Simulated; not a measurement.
# 64-atom supercell of rocksalt AgBr

Wanted: energy, pressure and frontier levels of the defect-free cell (PBEsol, HSE06 and r²SCAN).

Program: an electronic-structure code, PAW, plane waves. These are calculated values, not measurements.

## 1. The starting cell

64 atoms (32 Br, 32 Ag); a = 11.350 Å, b = 11.350 Å, c = 11.350 Å, α = 90.00°, β = 90.00°, γ = 90.00°.

Steps to follow: (2) PBEsol single point at the single k point (¼, ¼, ¼), on 1 × NVIDIA GB300 Max-Q with 8 threads of Arm Neoverse-V2; (3) HSE06 single point at the single k point (¼, ¼, ¼), on 1 × NVIDIA GB300 Max-Q with 8 threads of Arm Neoverse-V2; (4) r²SCAN single point at the single k point (¼, ¼, ¼), on 1 × NVIDIA GB300 Max-Q with 8 threads of Arm Neoverse-V2.

## 2. Single point with PBEsol

in.yaml

```yaml
crystal:
  lattice:
    - [11.349668, 0.000000, 0.000000]
    - [0.000000, 11.349668, 0.000000]
    - [0.000000, 0.000000, 11.349668]
  atoms:
    - { symbol: Br, position: [0.250000, 0.000000, 0.000000] }
    - { symbol: Br, position: [0.250000, 0.000000, 0.500000] }
    - { symbol: Br, position: [0.250000, 0.500000, 0.000000] }
    - { symbol: Br, position: [0.250000, 0.500000, 0.500000] }
    - { symbol: Br, position: [0.750000, 0.000000, 0.000000] }
    - { symbol: Br, position: [0.750000, 0.000000, 0.500000] }
    - { symbol: Br, position: [0.750000, 0.500000, 0.000000] }
    - { symbol: Br, position: [0.750000, 0.500000, 0.500000] }
    - { symbol: Br, position: [0.000000, 0.250000, 0.000000] }
    - { symbol: Br, position: [0.000000, 0.250000, 0.500000] }
    - { symbol: Br, position: [0.000000, 0.750000, 0.000000] }
    - { symbol: Br, position: [0.000000, 0.750000, 0.500000] }
    - { symbol: Br, position: [0.500000, 0.250000, 0.000000] }
    - { symbol: Br, position: [0.500000, 0.250000, 0.500000] }
    - { symbol: Br, position: [0.500000, 0.750000, 0.000000] }
    - { symbol: Br, position: [0.500000, 0.750000, 0.500000] }
    - { symbol: Br, position: [0.000000, 0.000000, 0.250000] }
    - { symbol: Br, position: [0.000000, 0.000000, 0.750000] }
    - { symbol: Br, position: [0.000000, 0.500000, 0.250000] }
    - { symbol: Br, position: [0.000000, 0.500000, 0.750000] }
    - { symbol: Br, position: [0.500000, 0.000000, 0.250000] }
    - { symbol: Br, position: [0.500000, 0.000000, 0.750000] }
    - { symbol: Br, position: [0.500000, 0.500000, 0.250000] }
    - { symbol: Br, position: [0.500000, 0.500000, 0.750000] }
    - { symbol: Br, position: [0.250000, 0.250000, 0.250000] }
    - { symbol: Br, position: [0.250000, 0.250000, 0.750000] }
    - { symbol: Br, position: [0.250000, 0.750000, 0.250000] }
    - { symbol: Br, position: [0.250000, 0.750000, 0.750000] }
    - { symbol: Br, position: [0.750000, 0.250000, 0.250000] }
    - { symbol: Br, position: [0.750000, 0.250000, 0.750000] }
    - { symbol: Br, position: [0.750000, 0.750000, 0.250000] }
    - { symbol: Br, position: [0.750000, 0.750000, 0.750000] }
    - { symbol: Ag, position: [0.000000, 0.000000, 0.000000] }
    - { symbol: Ag, position: [0.000000, 0.000000, 0.500000] }
    - { symbol: Ag, position: [0.000000, 0.500000, 0.000000] }
    - { symbol: Ag, position: [0.000000, 0.500000, 0.500000] }
    - { symbol: Ag, position: [0.500000, 0.000000, 0.000000] }
    - { symbol: Ag, position: [0.500000, 0.000000, 0.500000] }
    - { symbol: Ag, position: [0.500000, 0.500000, 0.000000] }
    - { symbol: Ag, position: [0.500000, 0.500000, 0.500000] }
    - { symbol: Ag, position: [0.250000, 0.250000, 0.000000] }
    - { symbol: Ag, position: [0.250000, 0.250000, 0.500000] }
    - { symbol: Ag, position: [0.250000, 0.750000, 0.000000] }
    - { symbol: Ag, position: [0.250000, 0.750000, 0.500000] }
    - { symbol: Ag, position: [0.750000, 0.250000, 0.000000] }
    - { symbol: Ag, position: [0.750000, 0.250000, 0.500000] }
    - { symbol: Ag, position: [0.750000, 0.750000, 0.000000] }
    - { symbol: Ag, position: [0.750000, 0.750000, 0.500000] }
    - { symbol: Ag, position: [0.250000, 0.000000, 0.250000] }
    - { symbol: Ag, position: [0.250000, 0.000000, 0.750000] }
    - { symbol: Ag, position: [0.250000, 0.500000, 0.250000] }
    - { symbol: Ag, position: [0.250000, 0.500000, 0.750000] }
    - { symbol: Ag, position: [0.750000, 0.000000, 0.250000] }
    - { symbol: Ag, position: [0.750000, 0.000000, 0.750000] }
    - { symbol: Ag, position: [0.750000, 0.500000, 0.250000] }
    - { symbol: Ag, position: [0.750000, 0.500000, 0.750000] }
    - { symbol: Ag, position: [0.000000, 0.250000, 0.250000] }
    - { symbol: Ag, position: [0.000000, 0.250000, 0.750000] }
    - { symbol: Ag, position: [0.000000, 0.750000, 0.250000] }
    - { symbol: Ag, position: [0.000000, 0.750000, 0.750000] }
    - { symbol: Ag, position: [0.500000, 0.250000, 0.250000] }
    - { symbol: Ag, position: [0.500000, 0.250000, 0.750000] }
    - { symbol: Ag, position: [0.500000, 0.750000, 0.250000] }
    - { symbol: Ag, position: [0.500000, 0.750000, 0.750000] }
  symmetry: { detect: false }
kpoints:
  mp_grid: { grid: [1, 1, 1], shift: [0.25, 0.25, 0.25] }
hamiltonian:
  xc: pbesol
scf:
  occupations: { method: fermi_dirac, width: 0.01 }
output:
  forces: true
  eigenvalues: true
  stress: true
  populations: true
  eigenstates: { kpoints: [[0.25, 0.25, 0.25]], e_range: [-6.0, 6.0], localisation: true }
```

Command:

```bash
dft run in.yaml --threads 8 --pin off --max-ram 118750MiB --runs-dir r --events-out ev --progress --plain --backend cuda --devices 0,
```

The log of this run was not kept. Its report gave:

```
                   item            value
            plane waves            28425
               k points                1
                  bands              500
              electrons              832
         SCF iterations                8
       free energy (eV)     -328296.0381
E at zero smearing (eV)     -328296.0381
      Fermi energy (eV)            9.266
   largest force (eV/Å)  0.000 on atom 1
         pressure (GPa)            -0.02
```

It took 14 s on 1 × NVIDIA GB300 Max-Q with 8 threads of Arm Neoverse-V2, shared host; peak host memory 3.3 GiB.

Spacing of the frontier levels at the single k point (¼, ¼, ¼): 1.62 eV (8.448 to 10.070 eV).

The states next to the gap (eigenstates.tsv), from the top filled level:

```
level (eV)  spin  filling  atoms sharing it  main element  its share  largest atom
     -0.14  both     2.00              50.8            Br       0.51             –
     -0.14  both     2.00              61.4            Br       0.51             –
     -0.01  both     2.00              63.5            Br       0.54             –
     -0.01  both     2.00              63.5            Br       0.54             –
      0.00  both     2.00              54.3            Br       0.56             –
      0.00  both     2.00              56.0            Br       0.56             –
      0.00  both     2.00              56.9            Br       0.56             –
      1.62  both     0.00              63.6            Ag       0.54             –
```

## 3. HSE06 on the same atoms

in.yaml, as its differences from that of step 2:

```diff
@@ -74,3 +74,3 @@
 hamiltonian:
-  xc: pbesol
+  xc: hse06
 scf:
@@ -80,3 +80,2 @@
   eigenvalues: true
-  stress: true
   populations: true
```

Command:

```bash
dft run in.yaml --threads 8 --pin off --max-ram 118750MiB --runs-dir r --events-out ev --progress --plain --backend cuda --devices 0,
```

The log of this run was not kept. Its report gave:

```
                   item             value
            plane waves             28425
               k points                 1
                  bands               500
              electrons               832
         SCF iterations                16
   outer exchange loops                 2
       free energy (eV)      -332150.4539
E at zero smearing (eV)      -332150.4539
      Fermi energy (eV)             9.221
   largest force (eV/Å)  0.000 on atom 31
```

It took 81 s on 1 × NVIDIA GB300 Max-Q with 8 threads of Arm Neoverse-V2, shared host; peak host memory 5 GiB.

Top filled level 7.673 eV, lowest empty level 10.756 eV: 3.08 eV apart at the single k point (¼, ¼, ¼).

Frontier states and how far they spread:

```
level (eV)  spin  filling  atoms sharing it  main element  its share  largest atom
     -0.16  both     2.00              49.5            Br       0.57             –
     -0.16  both     2.00              51.4            Br       0.57             –
     -0.02  both     2.00              61.5            Br       0.60             –
     -0.02  both     2.00              61.5            Br       0.60             –
      0.00  both     2.00              52.8            Br       0.62             –
      0.00  both     2.00              53.7            Br       0.62             –
      0.00  both     2.00              56.9            Br       0.62             –
      3.08  both     0.00              63.1            Ag       0.56             –
```

## 4. r²SCAN single point

in.yaml, as its differences from that of step 3:

```diff
@@ -74,3 +74,3 @@
 hamiltonian:
-  xc: hse06
+  xc: r2scan
 scf:
```

Command:

```bash
dft run in.yaml --threads 8 --pin off --max-ram 118750MiB --runs-dir r --events-out ev --progress --plain --backend cuda --devices 0,
```

From the report of the run (the log itself wasn't saved):

```
                   item            value
            plane waves            37193
               k points                1
                  bands              500
              electrons              832
         SCF iterations                7
       free energy (eV)     -332726.1009
E at zero smearing (eV)     -332726.1009
      Fermi energy (eV)            9.431
   largest force (eV/Å)  0.000 on atom 1
```

It took 20 s on 1 × NVIDIA GB300 Max-Q with 8 threads of Arm Neoverse-V2, shared host; peak host memory 5.4 GiB.

Top filled level 8.249 eV, lowest empty level 10.599 eV: 2.35 eV apart at the single k point (¼, ¼, ¼).

Frontier states and how far they spread:

```
level (eV)  spin  filling  atoms sharing it  main element  its share  largest atom
     -0.13  both     2.00              51.5            Br       0.50             –
     -0.13  both     2.00              57.8            Br       0.50             –
     -0.01  both     2.00              63.8            Br       0.53             –
     -0.01  both     2.00              63.8            Br       0.53             –
      0.00  both     2.00              55.8            Br       0.55             –
      0.00  both     2.00              59.0            Br       0.55             –
      0.00  both     2.00              55.3            Br       0.54             –
      2.35  both     0.00              63.0            Ag       0.56             –
```

## 5. Summary of results

| level | time | top filled to lowest empty (eV) | energy (eV/atom) | pressure (GPa) |
| --- | --- | --- | --- | --- |
| PBEsol | 14 s (GPU) | 1.62 | -5129.6256 | -0.02 |
| HSE06 | 81 s (GPU) | 3.08 | -5189.8508 | - |
| r²SCAN | 20 s (GPU) | 2.35 | -5198.8453 | - |

**Reading.** At the same k points, PBEsol gives a spacing 1.46 eV smaller and r²SCAN gives a spacing 0.73 eV smaller than the 3.08 eV of HSE06. The HSE06 single point took about 5.7 times as long as the PBEsol one on the same kind of device. Spin–orbit coupling is left out, which matters for the band edges of the heavier elements here. With one k point the spacing samples only the states that fold onto it, so it can exceed the gap over the zone.
